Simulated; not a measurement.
input.yaml

```yaml
crystal:
  lattice:
    - [1.7068648241, 0.0, 0.0]
    - [0.0, 1.7068648241, 0.0]
    - [0.0, 0.0, 1.7068648241]
  atoms:
    - { symbol: C, position: [0.0, 0.0, 0.0] }
hamiltonian:
  xc: pbesol
  pseudopotentials:
    kind: paw
    paw:
      C: "pseudopotentials/C.paw"
basis:
  ecutwfc: 420
  fft_grid_basis: typed
kpoints:
  mp_grid: { grid: [20, 20, 20], shift: [0, 0, 0] }
magnetization:
  spin_polarized: false
scf:
  occupations: { method: fermi_dirac, width: 0.1 }
  lower_state_search: "off"
output:
  stress: true
  write_density: true
  write_potential: true
  elf: true
  volumetric_format: npy
```

and its output:

```
Warning: the record states the generating functional pbe (its physics header spells it `PBE`), which answers neither for hamiltonian.xc's functional nor for the pbesol family's — results may be inconsistent (PPs are generated against a specific XC)
Engine: dft, aarch64-unknown-linux-gnu
Pseudopotentials: kind: paw
Pseudopotential: C, paw, valence charge 4, recommended cutoff 420 eV (normal) 
Functional definition: PBEsol
  exchange = pbesol_x
  correlation = pbesol_c
Crystal: 1 atoms, lattice volume = 4.973 Å³
Basis set: ecut = 420 eV, 93 PW (Γ)
Bands: 6, of which v1, the nominal top of the filled ones, is band 2 counted from 1 (1 counted from 0)
Symmetry: 48 space group operations
Space group: Pm-3m (ITA 221), of the structure as read, at distance tolerance 1.7e-5 Å
k-points: 286 of 8000
Non-local potential: C, projectors of the file, l = 0: 2, l = 1: 2, l = 2: 1
PAW form: soft (Blöchl's): semilocal exchange-correlation on the pseudo side does not see the compensation charge
PAW frozen core: C, regenerated for the run's functional, and the local potential with it (the file was generated under x = pbe(κ = 0.804, μ = 0.2195149727645171), c = pbe(β = 0.06672455060314922))
PAW one-centre angular grid: C, 110 points (default); XC on 64 Gauss nodes
Initial density: superposition of atomic densities (neutral atoms: chi_scale 0, normalization atom), corrected by the library's trained network
Initial wavefunctions: pseudopotential atomic-orbital guess
Functional: x = pbesol(κ = 0.804, μ = 0.12345679012345678), c = pbesol(β = 0.046)
SCF iter   1: F=—  HF=-244.039441 eV  |F-HF|=—  |Δ(HF+E_count)|=         —  Δρ=9.23e-3  dr2=9.92e-4  ethr=1.77e-3  ⟨swp⟩=5.0  Hψ=13404  notcnv=0
SCF iter   2: F=—  HF=-244.039593 eV  |F-HF|=—  |Δ(HF+E_count)|=   1.52e-4  Δρ=4.68e-3  dr2=2.60e-4  ethr=2.48e-5  ⟨swp⟩=1.0  Hψ=4004  notcnv=0
SCF iter   3: F=—  HF=-244.039681 eV  |F-HF|=—  |Δ(HF+E_count)|=   8.79e-5  Δρ=1.84e-4  dr2=1.09e-6  ethr=6.51e-6  ⟨swp⟩=1.0  Hψ=1696  notcnv=0
SCF iter   4: F=—  HF=-244.039681 eV  |F-HF|=—  |Δ(HF+E_count)|=   4.32e-8  Δρ=6.22e-5  dr2=1.25e-7  ethr=2.73e-8  ⟨swp⟩=1.8  Hψ=2109  notcnv=0
iter 5 did not close the SCF: its close was put off for the readings that it lacked (scf_convergence_deferred on its scf_iter line)
SCF iter   5: F=-244.039681 eV  HF=-244.039681 eV  |F-HF|=4.82e-10  |Δ(HF+E_count)|=   2.71e-8  Δρ=5.12e-6  dr2=4.36e-10  ethr=3.12e-9  ⟨swp⟩=1.9  Hψ=2226  notcnv=0
SCF iter   6: F=-244.039681 eV  HF=-244.039681 eV  |F-HF|=0.00e0  |Δ(HF+E_count)|=  5.06e-10  Δρ=5.39e-7  dr2=8.73e-12  ethr=1.09e-11  ⟨swp⟩=3.4  Hψ=6259  notcnv=0
SCF 1 converged in 6 iterations: F = -244.039681 eV  dr2 = 8.73e-12
SCF converged after 6 iterations
Free energy (F): -244.039681 eV
Harris-Foulkes:  -244.039681 eV  (|F-HF|=0.00e0)
Internal energy: -244.028009 eV  (E = F + TS)
E sigma→0 (E₀):  -244.033845 eV
Entropy (-TS):   -0.011672 eV (-11.672 meV/atom)
Fermi energy:    16.906093 eV
--- Per-component energies (eV) ---
  E_band       = 29.298551
  E_kinetic    = 91.138213
  E_local      = -32.495026  (includes V_loc(G=0)·N_el)
  E_nonlocal   = 27.074393
  E_hartree    = 5.086790
  E_xc         = -48.585134
  E_vxc        = -60.526200  (∫ρ·V_xc dr)
  E_paw        = -94.777722  (= ΣΔE_a)
  E_vpaw       = -6.066429  (= ΣTr[D̂ρ^β])
  E_aug_tail   = 0.000008  (compensation charges beyond the density's cutoff)
  E_ewald      = -191.490631
  E_core_change = 0.021101  (= ΣΔE_core)
  E_smearing   = -0.011672  (= −TS)
  E_closure    = 0.000000  (closes the sum)
  Σ components = -244.039681   (vs F -244.039681, Δ=0.00e0)
--- Stress (GPa, compression-positive) ---
       37.786936      -0.000000       0.000000
        0.000000      37.786936      -0.000000
        0.000000       0.000000      37.786936
  P = ⅓ Tr σ = 37.7869 GPa (377.869 kbar)
--- Band table (eV; the first three rows and the last of 286) ---
  k-point 0: bands = ["-7.1376", "27.0790", "27.0790", "27.0790", "43.4540", "43.4540"]
  k-point 1: bands = ["-7.0323", "26.2395", "27.1554", "27.1554", "43.5740", "44.3777"]
  k-point 2: bands = ["-6.7165", "24.1481", "27.3767", "27.3767", "43.9292", "46.6470"]
  k-point 285: bands = ["15.6769", "15.6769", "15.6769", "28.0297", "34.6031", "34.6031"]
```

Run time: the PBEsol equation of state behind this took 1.2 s of wall time on 2 threads of Arm Neoverse N1. The host was shared, and the program was a development build.
